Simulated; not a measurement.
## Phonon dispersion of Al2O3

Level of theory: DFT PBE, scalar-relativistic, plane waves, PAW. Cutoff 420 eV, 6×6×6 k-points (Γ-centred), fixed occupations. No spin polarisation. Phonons by linear response, acoustic sum rule imposed.

Relaxed structure:
```yaml
crystal:
  lattice:
    - [2.53314, -4.07166, -0.00003]
    - [2.53314, 4.07166, -0.00003]
    - [-1.85296, 0.00000, 4.50049]
  atoms:
    - { symbol: Al, position: [0.09171, 0.90829, 0.25000] }
    - { symbol: Al, position: [0.90829, 0.09171, 0.75000] }
    - { symbol: Al, position: [0.26856, 0.73144, 0.75000] }
    - { symbol: Al, position: [0.73144, 0.26856, 0.25000] }
    - { symbol: O, position: [0.30314, 0.11271, 0.00726] }
    - { symbol: O, position: [0.69686, 0.88729, 0.99274] }
    - { symbol: O, position: [0.88729, 0.69686, 0.49274] }
    - { symbol: O, position: [0.00000, 0.50000, 0.00000] }
    - { symbol: O, position: [0.11271, 0.30314, 0.50726] }
    - { symbol: O, position: [0.50000, 0.00000, 0.50000] }
```

The structure comes from a generated guess, relaxed at this level; another structure or a mixture of phases may lie lower. The q mesh is coarse, so values between its points are rough.

Force constants from linear response on a 2×2×2 q mesh.

Question: Is the structure dynamically stable on this mesh?

Answer: Yes, on this mesh: no mode is imaginary.

Question: Give the frequencies (cm⁻¹; i marks imaginary ones) at the irreducible q points, in fractions of the reciprocal vectors, the Γ row without the LO field.

Answer:
| q | star | frequencies |
| --- | --- | --- |
| 0.000 0.000 0.000 | 1 | 0 0 0 123 140 299 300 324 352 386 410 416 426 430 447 491 499 513 524 540 546 553 563 597 650 655 684 709 717 719 |
| 0.000 0.000 -0.500 | 1 | 132 132 209 209 217 217 341 341 360 360 413 413 418 418 467 467 509 509 515 515 554 554 607 607 662 662 703 703 820 820 |
| 0.000 -0.500 0.000 | 2 | 120 171 174 205 259 283 315 333 351 370 375 407 415 417 470 479 485 513 526 539 559 598 608 636 644 660 695 703 777 791 |
| 0.000 -0.500 -0.500 | 2 | 57 180 210 245 248 265 293 305 342 373 380 401 404 448 453 464 468 479 538 544 584 593 610 624 663 671 687 734 763 773 |
| -0.500 -0.500 0.000 | 1 | 92 125 151 201 272 306 306 317 325 330 336 375 388 425 468 502 513 529 536 545 570 615 619 636 637 666 677 720 736 833 |
| -0.500 -0.500 -0.500 | 1 | 124 124 226 226 263 263 314 314 354 354 411 411 426 426 457 457 499 499 556 556 591 591 614 614 638 638 702 702 763 763 |

Run time: the PBE phonon run behind this needed 14 min (wall time) on 4 threads of Arm Neoverse V2, with a peak memory of 1.6 GiB. The command was `dft run input.yaml --threads 4 --pin off --max-ram 8192MiB --backend cpu --events-out ev --progress --plain --runs-dir out`. The host was shared, so the time is rough. The program was a development build.
